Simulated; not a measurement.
## Structure search for BaZr2

Method: DFT PBE, scalar-relativistic, plane waves, PAW. All cells share a 420 eV cutoff and Γ-centred k meshes spaced at most about 0.3 Å⁻¹ (about 0.25 or finer for metals, 2π included). Spin is collinear in cells that carry moments; the others ran without spin or lost their moments.

Formation energies are uncorrected and refer to the elements' standard structures at the same level.

Temperature and zero-point effects are left out. Only the structures computed here compete, so a lower one can exist. The magnetic state reached may not be the lowest.

Invented guesses were relaxed alike, and ends that match in structure, energy and magnetic state were merged. ΔE counts from the first row. Coordination counts all near atoms (those within 1.25 times the shortest distance at each site; a plus sign parts nearer from farther groups; a slash parts the counts of unlike sites). The ends were matched against large subsets of the Crystallography Open Database and the Materials Project, so a missing match doesn't prove that a structure is unreported.

```tsv
#	reached from	type and space group	atoms	Å³/atom	coordination	ΔE (meV/atom)	gap on mesh (eV)	moments	in databases
1	2H molybdenite type (P6_3/mmc)	P6_3/mmc (No. 194)	6	29.4	Ba 6+6, Zr 3+6+3	0	0.00	none	no match
2	MgGa2 type (P6_3/mmc), changed on relaxing	P6/mmm (No. 191)	3	28.9	Ba 14, Zr 11	216	0.00	none	no match
3	anatase type (I4_1/amd)	I4_1/amd (No. 141)	6	29.9	Ba 4+6, Zr 5	443	0.00	none	no match
4	random cell	F-43m (No. 216)	3	34.1	Ba 4+6, Zr 8/4+6	759	0.00	parallel, 0.8 μB	no match
```

The lowest: Space group P6_3/mmc (No. 194), hexagonal, a = 3.401 Å, c = 17.632 Å. Ba has 6 Ba at 3.40 Å and 6 Zr at 3.78 Å; Zr is surrounded by 3 Zr at 3.06 Å, 6 Zr at 3.40 Å and 3 Ba at 3.78 Å. Its energy over the elements is +0.44 eV/atom. The separate elements lie lower, so it is unstable against them. An observed structure of this formula, if there is one, may be missing.

```cif
data_structure
_symmetry_space_group_name_H-M 'P 1'
_symmetry_Int_Tables_number 1
_cell_length_a 3.4009
_cell_length_b 3.4009
_cell_length_c 17.6319
_cell_angle_alpha 90.000
_cell_angle_beta 90.000
_cell_angle_gamma 120.000
_cell_volume 176.61
loop_
_atom_site_label
_atom_site_type_symbol
_atom_site_fract_x
_atom_site_fract_y
_atom_site_fract_z
_atom_site_occupancy
Ba1 Ba 0.33333 0.66667 0.25000 1
Ba2 Ba 0.66667 0.33333 0.75000 1
Zr1 Zr 0.33333 0.66667 0.56671 1
Zr2 Zr 0.66667 0.33333 0.06671 1
Zr3 Zr 0.33333 0.66667 0.93329 1
Zr4 Zr 0.66667 0.33333 0.43329 1
```

The second: Space group P6/mmm (No. 191), hexagonal, a = 5.530 Å, c = 3.273 Å. Ba is surrounded by 2 Ba at 3.27 Å and 12 Zr at 3.59 Å; Zr has 5 Zr at 3.19–3.27 Å and 6 Ba at 3.59 Å. Counting all near atoms, the first has Ba 6+6, Zr 3+6+3 and the second has Ba 14, Zr 11. Cells relaxed within their symmetry can be saddle points.

```xyz
3
Lattice="5.5305 0.0000 0.0000 -2.7652 4.7895 0.0000 0.0000 0.0000 3.2729" Properties=species:S:1:pos:R:3 pbc="T T T"
Ba    0.0000    0.0000    1.6365
Zr    0.0000    3.1930    0.0000
Zr    2.7652    1.5965    0.0000
```

Some types were kept out of the candidates beforehand, so the set may lack a known form.
